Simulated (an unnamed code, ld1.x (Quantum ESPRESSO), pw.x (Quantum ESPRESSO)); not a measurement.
# From atom to crystal: TM potential for Pt (Z = 78)

```json
{
  "Element": "Pt (Z = 78)",
  "Generator": "ld1.x (Quantum ESPRESSO) 7.5",
  "Type": "norm-conserving Troullier–Martins (Kleinman–Bylander form)",
  "Functional": "PBE",
  "Relativity": "scalar-relativistic",
  "Frozen core": "[Xe] 4f14",
  "Valence charge": "10",
  "Reference configuration": "5d9 6s1 6p0",
  "Partial waves": "6p (bound, empty): rc 3.65 bohr; 5d (bound): rc 1.40 bohr; 5f channel at 0.05 Ry: rc 3.95 bohr; 6s (bound): rc 2.20 bohr",
  "Local potential": "the s channel",
  "Core correction": "Bessel-smoothed model core inside 1.45 bohr"
}
```

Atomic tests: cutoffs needed: 45 Ry and 80 Ry (the cutoffs (Ry, on a coarse ladder) from which the occupation-weighted sum of valence levels, in a spherical-Bessel basis at the reference potential, stays within 10 and 1 mRy of its value at 400 Ry); ghost test: no extra level below or beside the all-electron valence levels (p, d, f, s tested) (spherical-Bessel basis up to 400 Ry, 20 bohr box); largest excitation error: -1042 meV (all-electron minus pseudo) for 5d6 6s0 6p0, out of 7 test configurations.

Crystal test: fcc Pt in pw.x 7.5, no spin, 14³ k-points, Fermi–Dirac smearing 0.01 Ry, cutoffs 100/400 Ry. The reference is all-electron LAPW (unnamed code) with the same functional, mesh and smearing; V0 and B0 come from Birch–Murnaghan fits to the pressures at five volumes. Errors are pseudo minus all-electron; Δ is the rms difference of the E(V) curves that follow from these fits, minima aligned, over ±6 % about the mean V0. Mesh and smearing are coarse, so the numbers serve the comparison and aren't converged zero-temperature values; the lattice is a test structure that the element need not adopt.

| V (Å³/atom) | P all-electron (GPa) | P pseudo (GPa) |
| --- | --- | --- |
| 14.858 | 15.18 | 17.64 |
| 15.249 | 7.27 | 9.64 |
| 15.640 | 0.53 | 2.81 |
| 16.031 | -5.20 | -3.03 |
| 16.422 | -10.06 | -8.00 |

All-electron: a0 = 3.973 Å (V0 = 15.67 Å³/atom), B0 = 245.3 GPa.

Pseudopotential: mean pressure error (GPa): +2.27; a0 (Å): 3.985; a0 error (%): +0.31; B0 error (%): -3.3; Δ (meV/atom): 7.7. The largest radius (3.95 bohr) exceeds half the bond length (2.65 bohr), so the spheres overlap, which is one possible source of error among others.

**Question.** At the middle volume, how do free energy and pressure move when the wave cutoff is lowered (ecutrho kept at four times it)?

**Answer.**

```csv
cutoff (Ry),shift of F (meV/atom),shift of P (GPa)
45,+113.6,-0.03
60,+64.4,-2.20
80,+3.7,-0.44
```

The run at the middle volume (104 k-points, 7 iterations) took about 29 s on one core of a shared host (Neoverse-V1, 32 threads, 247 GiB, load 14).
